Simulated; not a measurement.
Method: DFT PBE, scalar-relativistic, plane waves, PAW. Settings: cutoff 420 eV, Γ-centred meshes spaced at most about 0.3 Å⁻¹, and about 0.25 Å⁻¹ or finer for metals (2π included), Gaussian smearing. Spin is collinear.

All energies are static (0 K, no zero-point motion).

Two relaxed structures of Gd₃S:

A. (parallel moments up to 7.2 μB) Space group Pm-3m (No. 221), cubic, a = 4.647 Å. Around Gd lie 4 S at 3.29 Å and 8 Gd at 3.29 Å; S has 12 Gd at 3.29 Å.

B. (parallel moments up to 7.1 μB) Space group Pm-3m (No. 221), cubic, a = 5.365 Å. Gd has 2 S at 2.68 Å and 8 Gd at 3.79 Å; S is surrounded by 6 Gd at 2.68 Å.

Question: Which is lower in energy, and by how much?

Answer: They are level within the accuracy (6 meV/atom apart, with B the lower in these runs). A has space group Pm-3m (No. 221), 25.1 Å³/atom and no gap on its mesh; B has the anti-ReO3 type, space group Pm-3m (No. 221), 38.6 Å³/atom and no gap. Counting Gd atoms around S (those within 1.25 times the shortest such distance or 1.15 times the sum of covalent radii), A has S 12 and B has S 6. Both come from invented guesses.

For metals, differences of a few meV/atom aren't resolved. The 4f shell of Gd is treated without a Hubbard U, which places its levels poorly. The magnetic state reached may not be the lowest. Cells relaxed within their symmetry can be saddle points. Some types were kept out of the candidates beforehand, so the set may lack a known form.
